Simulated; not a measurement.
# Structure optimisation: iridium, bcc

Level of theory: DFT, LDA (PW92), plane waves (420 eV) with PAW, scalar-relativistic. (PAW data from PBE, frozen cores regenerated.)

k-point mesh 14×14×14, Fermi-Dirac smearing 0.1 eV, no spin polarisation. Cell and atoms relax.

Starting structure:

```cif
data_structure
_symmetry_space_group_name_H-M 'P 1'
_symmetry_Int_Tables_number 1
_cell_length_a 2.6391
_cell_length_b 2.6391
_cell_length_c 2.6391
_cell_angle_alpha 109.471
_cell_angle_beta 109.471
_cell_angle_gamma 109.471
_cell_volume 14.15
loop_
_atom_site_label
_atom_site_type_symbol
_atom_site_fract_x
_atom_site_fract_y
_atom_site_fract_z
_atom_site_occupancy
Ir1 Ir 0.00000 0.00000 0.00000 1
```

Question: The pressure at the start is 4.9 GPa. By how much does the volume change?

Answer: From 14.15 to 14.34 Å³ per atom, 1.3 %. The final cell has a = 3.061 Å.

Question: How much energy does the relaxation gain?

Answer: 2.8 meV per atom.

Path of the relaxation (the plane waves are chosen anew near the end, which can shift the energy a little):

| step | E − E(final) (meV/atom) | V (Å³/atom) | P (GPa) | max force (eV/Å) |
| --- | --- | --- | --- | --- |
| 0 | 2.81 | 14.149 | 4.88 | 0.000 |
| 1 | 0.05 | 14.345 | -0.21 | 0.000 |
| 2 | 0.04 | 14.337 | 0.00 | 0.000 |
| 3 | 0.00 | 14.337 | -0.01 | 0.000 |

Time and hardware: the run behind this took 3.2 s (wall time) on 2 threads of Arm Neoverse V1. The host was shared with other jobs. The program was a development build.
